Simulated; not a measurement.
The cell below belongs to a search over invented structures; it isn't taken from experiment.

Input and command of a plane-wave DFT calculation:

```yaml
crystal:
  lattice:
    - [-2.1788591059, 2.1788591059, 8.0536149997]
    - [2.1788591059, -2.1788591059, 8.0536149997]
    - [2.1788591059, 2.1788591059, -8.0536149997]
  atoms:
    - { symbol: Be, position: [0.0, 0.0, 0.0] }
    - { symbol: Al, position: [0.5, 0.0, 0.5] }
    - { symbol: Al, position: [0.0, 0.5, 0.5] }
    - { symbol: Al, position: [0.1428823448, 0.1428823448, 0.0] }
    - { symbol: Al, position: [0.8571176552, 0.8571176552, 0.0] }
    - { symbol: Tl, position: [0.3279874285, 0.3279874285, 0.0] }
    - { symbol: Tl, position: [0.6720125715, 0.6720125715, 0.0] }
basis:
  ecutwfc: 420
kpoints:
  mp_grid: { grid: [10, 10, 10] }
hamiltonian:
  xc: pbe
scf:
  occupations: { method: gaussian, width: 0.1 }
output:
  forces: true
  stress: true
  eigenvalues: true
relax:
  adjacent_minimum: "off"
  f_tol: 0.01
  max_steps: 80
  cell: { stress_tol: 0.05 }
```

```bash
dft run input.yaml --threads 1 --pin off --max-ram 2560MiB --backend cpu --events-out ev --progress --plain --runs-dir out
```

Processor: AMD EPYC 7571, 1 thread, on a host shared with other jobs.

How long does it run, and how much memory does it take?

About 4.6 min, peak memory 0.68 GiB. It solves 27 bands at 102 k points (after reduction by symmetry) with about 2995 plane waves (on the last cell), in 26 SCF iterations over 5 ionic steps.
